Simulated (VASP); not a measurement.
# LaN in VASP: relaxing the cell with several functionals

Aim: the equilibrium cell of zincblende LaN with PBEsol and LDA. The results are then set beside those of the unnamed code from the same starts. This is a trial cell built on a prototype, not taken from a measured structure, and it needn't be the compound's ground state.

The runs shown are made with VASP 6.6.1. PAW datasets, plane waves, zero pressure. Computed, not measured; no magnetism was allowed, and the structure may never have been made.

**1. The structure to begin with**

The cell comes from an earlier relaxation with PBE in another program.

Space group F-43m (No. 216), cubic; conventional cell a = 5.613 Å, 22.10 Å³ an atom. Near La stand 4 N at 2.43 Å; near N stand 4 La at 2.43 Å.

The structure in full:

```
CELL_PARAMETERS angstrom
0.00000 2.80646 2.80646
2.80646 0.00000 2.80646
2.80646 2.80646 0.00000
ATOMIC_POSITIONS crystal
La 0.00000 0.00000 0.00000
N 0.25000 0.25000 0.25000
```

**2. PBEsol: cell and atoms**

Input file INCAR:

```
ENCUT = 600.000000
SIGMA = 0.020000
EDIFF = 1.00e-07
EDIFFG = -5.00e-03
GGA = PS
PREC = Accurate
IBRION = 2
ISIF = 3
ISMEAR = -1
NBANDS = 15
NELM = 120
NSW = 40
LASPH = .TRUE.
LCHARG = .FALSE.
LWAVE = .FALSE.
LREAL = .FALSE.
```

Input file KPOINTS:

```
KPOINTS created by Atomic Simulation Environment
0
Gamma
8 8 8
0 0 0
```

Input file POSCAR:

```
La N
 1.0000000000000000
     0.0000000000000000    2.8064594199353388    2.8064594199353388
     2.8064594199353388    0.0000000000000000    2.8064594199353388
     2.8064594199353388    2.8064594199353388    0.0000000000000000
 La  N
   1   1
Cartesian
  0.0000000000000000  0.0000000000000000 -0.0000000000000000
  1.4032297099676694  1.4032297099676694  1.4032297099676694
```

The run uses the recommended PBE PAW datasets (16 valence electrons a neutral cell).

Command:

```bash
mpirun -np 1 vasp_std
```

The first run moved the cell so far that it was started again from its end, on a fresh basis. The second run's POSCAR:

```
La N
 1.0000000000000000
    -0.0000000000000000    2.7717562442139938    2.7717562442139938
     2.7717562442139938   -0.0000000000000000    2.7717562442139938
     2.7717562442139938    2.7717562442139938   -0.0000000000000000
 La  N
   1   1
Cartesian
  0.0000000000000000  0.0000000000000000  0.0000000000000000
  1.3858781221069969  1.3858781221069969  1.3858781221069969
```

The files below are the second run's.

Printed to the terminal (iteration lines stand in OSZICAR):

```text
POSCAR found type information on POSCAR LaN
 POSCAR found :  2 types and       2 ions
 -----------------------------------------------------------------------------
|                                                                             |
|                                                                             |
|     You enforced a specific xc type in the INCAR file but a different       |
|     I HOPE YOU KNOW WHAT YOU ARE DOING!                                     |
|                                                                             |
 -----------------------------------------------------------------------------

 LDA part: xc-table for (Slater+PW92), standard interpolation
 POSCAR, INCAR and KPOINTS ok, starting setup
 FFT: planning ... GRIDC
 FFT: planning ... GRID_SOFT
 FFT: planning ... GRID
 WAVECAR not read
 WARNING: random wavefunctions but no delay for mixing, default for NELMDL
 entering main loop
 curvature:   0.00 expect dE= 0.000E+00 dE for cont linesearch  0.000E+00
 search vector abs. value=  0.322E-07
 reached required accuracy - stopping structural energy minimisation
```

OSZICAR:

```text
N       E                     dE             d eps       ncg     rms          rms(c)
DAV:   1     0.146212537347E+03    0.14621E+03   -0.65089E+03   886   0.172E+03
DAV:   2     0.194688561545E+01   -0.14427E+03   -0.12857E+03  1101   0.235E+02
DAV:   3    -0.190215811043E+02   -0.20968E+02   -0.20339E+02  1269   0.126E+02
DAV:   4    -0.198901532912E+02   -0.86857E+00   -0.86230E+00  1469   0.228E+01
DAV:   5    -0.199485624163E+02   -0.58409E-01   -0.58402E-01  1318   0.520E+00    0.102E+01
DAV:   6    -0.168878524804E+02    0.30607E+01   -0.28224E+01  1508   0.308E+01    0.575E+00
DAV:   7    -0.165892714011E+02    0.29858E+00   -0.24614E+00  1541   0.131E+01    0.259E+00
DAV:   8    -0.165542784018E+02    0.34993E-01   -0.36034E-01  1549   0.513E+00    0.907E-01
DAV:   9    -0.165436781703E+02    0.10600E-01   -0.56873E-02  1575   0.185E+00    0.423E-01
DAV:  10    -0.165441718018E+02   -0.49363E-03   -0.46402E-03  1487   0.796E-01    0.898E-02
DAV:  11    -0.165441981079E+02   -0.26306E-04   -0.93312E-04  1331   0.175E-01    0.514E-02
DAV:  12    -0.165442250503E+02   -0.26942E-04   -0.11678E-04  1267   0.100E-01    0.112E-02
DAV:  13    -0.165442306896E+02   -0.56394E-05   -0.22376E-05  1611   0.299E-02    0.106E-02
DAV:  14    -0.165442315255E+02   -0.83590E-06   -0.28096E-06  1233   0.134E-02    0.599E-03
DAV:  15    -0.165442320010E+02   -0.47546E-06   -0.80359E-06  1656   0.180E-02    0.313E-03
DAV:  16    -0.165442320323E+02   -0.31375E-07   -0.21230E-06  1267   0.130E-02    0.652E-04
DAV:  17    -0.165442320992E+02   -0.66835E-07   -0.48995E-07  1401   0.534E-03
   1 F= -.16544232E+02 E0= -.16544232E+02  d E =-.165442E+02
```

From OUTCAR:

```text
k-points           NKPTS =     29   k-points in BZ     NKDIM =     29   number of bands    NBANDS=     15

   NELECT =      16.0000    total number of electrons

   dimension x,y,z NGX =    32 NGY =   32 NGZ =   32
   dimension x,y,z NGXF=    64 NGYF=   64 NGZF=   64

  energy-cutoff  :      600.00
  volume of cell :       42.59
      direct lattice vectors                 reciprocal lattice vectors
     0.000000000  2.771756244  2.771756244    -0.180391043  0.180391043  0.180391043
     2.771756244  0.000000000  2.771756244     0.180391043 -0.180391043  0.180391043
     2.771756244  2.771756244  0.000000000     0.180391043  0.180391043 -0.180391043

 k-points in reciprocal lattice and weights: KPOINTS created by Atomic Simulation Env
   0.00000000  0.00000000  0.00000000       0.002
   0.12500000  0.00000000  0.00000000       0.016
   0.25000000  0.00000000  0.00000000       0.016
   0.37500000  0.00000000  0.00000000       0.016
   0.50000000  0.00000000  0.00000000       0.008
   0.12500000  0.12500000  0.00000000       0.012
   0.25000000  0.12500000  0.00000000       0.047
   0.37500000  0.12500000  0.00000000       0.047
[... 21 more k-points ...]

 E-fermi :   6.6463

 k-point     1 :       0.0000    0.0000    0.0000
  band No.  band energies     occupation
      1     -24.5319      2.00000
      2      -7.8460      2.00000
      3      -7.8460      2.00000
      4      -7.8460      2.00000
      5      -5.3513      2.00000
      6       4.1532      2.00000
      7       4.1532      2.00000
      8       4.1532      2.00000
      9       7.3270      0.00000
     10      10.2103      0.00000
     11      10.2103      0.00000
     12      10.2103      0.00000
     13      10.8734      0.00000
     14      10.8734      0.00000
     15      10.8734      0.00000

 k-point     2 :       0.1250    0.0000    0.0000
  band No.  band energies     occupation
      1     -24.5082      2.00000
      2      -8.2726      2.00000
      3      -7.8755      2.00000
      4      -7.8755      2.00000
      5      -5.0040      2.00000
      6       4.1286      2.00000
      7       4.2624      2.00000
      8       4.2624      2.00000
      9       7.8345      0.00000
     10      10.1223      0.00000
     11      10.1223      0.00000
     12      10.1600      0.00000
     13      10.7858      0.00000
     14      10.7858      0.00000
     15      10.8759      0.00000

 k-point     3 :       0.2500    0.0000    0.0000
  band No.  band energies     occupation
      1     -24.4502      2.00000
      2      -9.0231      2.00000
      3      -7.9454      2.00000
      4      -7.9454      2.00000
      5      -4.4863      2.00000
      6       4.4118      2.00000
      7       4.5028      2.00000
      8       4.5028      2.00000
      9       8.6245      0.00000
     10       9.9970      0.00000
     11       9.9970      0.00000
     12      10.1301      0.00000
     13      10.7184      0.00000
     14      10.7184      0.00000
     15      10.8819      0.00000

 k-point     4 :       0.3750    0.0000    0.0000
  band No.  band energies     occupation
      1     -24.3910      2.00000
      2      -9.6005      2.00000
      3      -8.0132      2.00000
      4      -8.0132      2.00000
      5      -4.1942      2.00000
      6       4.7003      2.00000
      7       4.7003      2.00000
      8       5.1444      2.00000
      9       8.8357      0.00000
     10      10.0370      0.00000
     11      10.0370      0.00000
     12      10.1401      0.00000
     13      10.7176      0.00000
     14      10.7176      0.00000
     15      10.8879      0.00000

[... the tables of k-points 5 to 29 left out ...]

  Total        0.0006665      0.0006665      0.0006665      0.0000000      0.0000000      0.0000000
  in kB        0.0250718      0.0250718      0.0250718      0.0000000      0.0000000      0.0000000
  external PRESSURE =       0.0250718 kB  Pullay stress =       0.0000000 kB

 POSITION                                       TOTAL-FORCE (eV/Angst)
 -----------------------------------------------------------------------------------
      0.00000      0.00000      0.00000         0.000000      0.000000      0.000000
      1.38588      1.38588      1.38588        -0.000000     -0.000000     -0.000000
 -----------------------------------------------------------------------------------
    total drift:                               -0.000000     -0.000000     -0.000000

  FREE ENERGIE OF THE ION-ELECTRON SYSTEM (eV)
  ---------------------------------------------------
  free  energy   TOTEN  =       -16.5442320992 eV

  energy  without entropy=      -16.5442320992  energy(sigma->0) =      -16.54423210
```

CONTCAR

```
La N
   1.00000000000000
     0.0000000000000000    2.7717562442139938    2.7717562442139938
     2.7717562442139938    0.0000000000000000    2.7717562442139938
     2.7717562442139938    2.7717562442139938    0.0000000000000000
  La              N
     1     1
Direct
     0.0000000000000000    0.0000000000000000    0.0000000000000000
     0.2500000000000000    0.2500000000000000    0.2500000000000000

  0.00000000E+00  0.00000000E+00  0.00000000E+00
  0.00000000E+00  0.00000000E+00  0.00000000E+00
```

Hardware: 1 MPI rank of Intel Xeon Platinum 8488C, shared host.

```
                       before   after   change
                a (Å)   5.613   5.544  -1.24 %
     volume (Å³/atom)  22.104  21.294  -3.66 %
shortest distance (Å)   2.430   2.400  -1.24 %
          space group   F-43m   F-43m     same
```

**3. Relaxation with LDA**

INCAR: that of step 2 with these lines changed.

```diff
@@ -4,3 +4,3 @@
 EDIFFG = -5.00e-03
-GGA = PS
+GGA = CA
 PREC = Accurate
```

KPOINTS is that of step 2.

POSCAR is that of step 2.

Potentials: the recommended LDA PAW datasets, 16 valence electrons in the neutral cell.

Command:

```bash
mpirun -np 1 vasp_std
```

The first run moved the cell so far that it was started again from its end, on a fresh basis. The second run's POSCAR:

```
La N
 1.0000000000000000
     0.0000000000000000    2.7521690181238654    2.7521690181238654
     2.7521690181238654    0.0000000000000000    2.7521690181238654
     2.7521690181238654    2.7521690181238654    0.0000000000000000
 La  N
   1   1
Cartesian
  0.0000000000000000  0.0000000000000000  0.0000000000000000
  1.3760845090619327  1.3760845090619327  1.3760845090619327
```

The files below are the second run's.

Standard output, without the iteration lines:

```text
POSCAR found type information on POSCAR LaN
 POSCAR found :  2 types and       2 ions
 LDA part: xc-table for (Slater(with rela. corr.)+CA(PZ))
 , standard interpolation
 POSCAR, INCAR and KPOINTS ok, starting setup
 FFT: planning ... GRIDC
 FFT: planning ... GRID_SOFT
 FFT: planning ... GRID
 WAVECAR not read
 WARNING: random wavefunctions but no delay for mixing, default for NELMDL
 entering main loop
 curvature:   0.00 expect dE= 0.000E+00 dE for cont linesearch  0.000E+00
 search vector abs. value=  0.360E-06
 reached required accuracy - stopping structural energy minimisation
```

OSZICAR:

```text
N       E                     dE             d eps       ncg     rms          rms(c)
DAV:   1     0.141109218670E+03    0.14111E+03   -0.65968E+03   910   0.175E+03
DAV:   2     0.301662208161E+01   -0.13809E+03   -0.11816E+03  1068   0.226E+02
DAV:   3    -0.202600871546E+02   -0.23277E+02   -0.22118E+02  1247   0.121E+02
DAV:   4    -0.209883042771E+02   -0.72822E+00   -0.72299E+00  1459   0.194E+01
DAV:   5    -0.210392396005E+02   -0.50935E-01   -0.50925E-01  1245   0.480E+00    0.107E+01
DAV:   6    -0.177534080415E+02    0.32858E+01   -0.32249E+01  1480   0.321E+01    0.597E+00
DAV:   7    -0.173536170015E+02    0.39979E+00   -0.28605E+00  1533   0.140E+01    0.258E+00
DAV:   8    -0.172926439529E+02    0.60973E-01   -0.28127E-01  1494   0.440E+00    0.709E-01
DAV:   9    -0.172876179464E+02    0.50260E-02   -0.35872E-02  1534   0.159E+00    0.341E-01
DAV:  10    -0.172878165487E+02   -0.19860E-03   -0.37829E-03  1526   0.533E-01    0.761E-02
DAV:  11    -0.172877773232E+02    0.39225E-04   -0.97707E-04  1470   0.165E-01    0.528E-02
DAV:  12    -0.172877563330E+02    0.20990E-04   -0.14016E-04  1342   0.757E-02    0.116E-02
DAV:  13    -0.172877554520E+02    0.88101E-06   -0.11510E-05  1314   0.282E-02    0.643E-03
DAV:  14    -0.172877553292E+02    0.12277E-06   -0.64084E-06  1421   0.130E-02    0.273E-03
DAV:  15    -0.172877551417E+02    0.18752E-06   -0.16944E-06  1368   0.794E-03    0.726E-04
DAV:  16    -0.172877551386E+02    0.30418E-08   -0.50966E-08   575   0.178E-03
   1 F= -.17287755E+02 E0= -.17287755E+02  d E =-.172878E+02
```

OUTCAR, selected sections:

```text
k-points           NKPTS =     29   k-points in BZ     NKDIM =     29   number of bands    NBANDS=     15

   NELECT =      16.0000    total number of electrons

   dimension x,y,z NGX =    32 NGY =   32 NGZ =   32
   dimension x,y,z NGXF=    64 NGYF=   64 NGZF=   64

  energy-cutoff  :      600.00
  volume of cell :       41.69
      direct lattice vectors                 reciprocal lattice vectors
     0.000000000  2.752169018  2.752169018    -0.181674889  0.181674889  0.181674889
     2.752169018  0.000000000  2.752169018     0.181674889 -0.181674889  0.181674889
     2.752169018  2.752169018  0.000000000     0.181674889  0.181674889 -0.181674889

 k-points in reciprocal lattice and weights: KPOINTS created by Atomic Simulation Env
   0.00000000  0.00000000  0.00000000       0.002
   0.12500000  0.00000000  0.00000000       0.016
   0.25000000  0.00000000  0.00000000       0.016
   0.37500000  0.00000000  0.00000000       0.016
   0.50000000  0.00000000  0.00000000       0.008
   0.12500000  0.12500000  0.00000000       0.012
   0.25000000  0.12500000  0.00000000       0.047
   0.37500000  0.12500000  0.00000000       0.047
[... 21 more k-points ...]

 E-fermi :   6.7550

 k-point     1 :       0.0000    0.0000    0.0000
  band No.  band energies     occupation
      1     -24.3056      2.00000
      2      -7.6276      2.00000
      3      -7.6276      2.00000
      4      -7.6276      2.00000
      5      -5.1259      2.00000
      6       4.1625      2.00000
      7       4.1625      2.00000
      8       4.1625      2.00000
      9       7.3625      0.00000
     10      10.1477      0.00000
     11      10.1477      0.00000
     12      10.1477      0.00000
     13      10.7919      0.00000
     14      10.7919      0.00000
     15      10.7919      0.00000

 k-point     2 :       0.1250    0.0000    0.0000
  band No.  band energies     occupation
      1     -24.2794      2.00000
      2      -8.0857      2.00000
      3      -7.6598      2.00000
      4      -7.6598      2.00000
      5      -4.7559      2.00000
      6       4.1438      2.00000
      7       4.2755      2.00000
      8       4.2755      2.00000
      9       7.8645      0.00000
     10      10.0845      0.00000
     11      10.0845      0.00000
     12      10.1016      0.00000
     13      10.7211      0.00000
     14      10.7211      0.00000
     15      10.7944      0.00000

 k-point     3 :       0.2500    0.0000    0.0000
  band No.  band energies     occupation
      1     -24.2153      2.00000
      2      -8.8817      2.00000
      3      -7.7355      2.00000
      4      -7.7355      2.00000
      5      -4.2195      2.00000
      6       4.4536      2.00000
      7       4.5240      2.00000
      8       4.5240      2.00000
      9       8.6290      0.00000
     10       9.9844      0.00000
     11       9.9844      0.00000
     12      10.0775      0.00000
     13      10.6470      0.00000
     14      10.6470      0.00000
     15      10.8005      0.00000

 k-point     4 :       0.3750    0.0000    0.0000
  band No.  band energies     occupation
      1     -24.1496      2.00000
      2      -9.4913      2.00000
      3      -7.8089      2.00000
      4      -7.8089      2.00000
      5      -3.9283      2.00000
      6       4.7273      2.00000
      7       4.7273      2.00000
      8       5.2323      2.00000
      9       8.8263      0.00000
     10      10.0084      0.00000
     11      10.0084      0.00000
     12      10.0883      0.00000
     13      10.6401      0.00000
     14      10.6401      0.00000
     15      10.8065      0.00000

[... the tables of k-points 5 to 29 left out ...]

  Total       -0.0022290     -0.0022290     -0.0022290      0.0000000      0.0000000      0.0000000
  in kB       -0.0856583     -0.0856583     -0.0856583      0.0000000      0.0000000      0.0000000
  external PRESSURE =      -0.0856583 kB  Pullay stress =       0.0000000 kB

 POSITION                                       TOTAL-FORCE (eV/Angst)
 -----------------------------------------------------------------------------------
      0.00000      0.00000      0.00000         0.000000      0.000000      0.000000
      1.37608      1.37608      1.37608        -0.000000     -0.000000     -0.000000
 -----------------------------------------------------------------------------------
    total drift:                               -0.000000     -0.000000     -0.000000

  FREE ENERGIE OF THE ION-ELECTRON SYSTEM (eV)
  ---------------------------------------------------
  free  energy   TOTEN  =       -17.2877551386 eV

  energy  without entropy=      -17.2877551386  energy(sigma->0) =      -17.28775514
```

CONTCAR

```
La N
   1.00000000000000
     0.0000000000000000    2.7521690181238654    2.7521690181238654
     2.7521690181238654    0.0000000000000000    2.7521690181238654
     2.7521690181238654    2.7521690181238654    0.0000000000000000
  La              N
     1     1
Direct
     0.0000000000000000    0.0000000000000000    0.0000000000000000
     0.2500000000000000    0.2500000000000000    0.2500000000000000

  0.00000000E+00  0.00000000E+00  0.00000000E+00
  0.00000000E+00  0.00000000E+00  0.00000000E+00
```

Hardware: 1 MPI rank of Intel Xeon Platinum 8488C, shared host.

|  | before | after | change |
| --- | --- | --- | --- |
| a (Å) | 5.613 | 5.504 | -1.93 % |
| volume (Å³/atom) | 22.104 | 20.846 | -5.69 % |
| shortest distance (Å) | 2.430 | 2.383 | -1.93 % |
| space group | F-43m | F-43m | same |

**4. The relaxed cells**

```
 level  a (Å)  volume (Å³/atom)  space group  unnamed: volume (Å³/atom)
PBEsol  5.544            21.294        F-43m                    21.329
   LDA  5.504            20.846        F-43m                    20.856
```

The PBEsol run changed the volume by -3.7 % from its own start of 22.10 Å³/atom. The volume spreads over 2.2 %, from LDA to PBEsol. The two programs differ by at most 0.16 % in volume, much less than the spread of the functionals. The two codes have different PAW datasets and cutoffs. LDA means the Perdew–Zunger form in VASP and the Perdew–Wang form in the unnamed code.

Wall-clock times with 2 atoms in the input: LDA relaxation, 26 s; PBEsol relaxation, 37 s. They ran on one MPI rank of Intel Xeon Platinum 8488C. Each time covers all that its run computed. The machines were shared, so the times are rough.
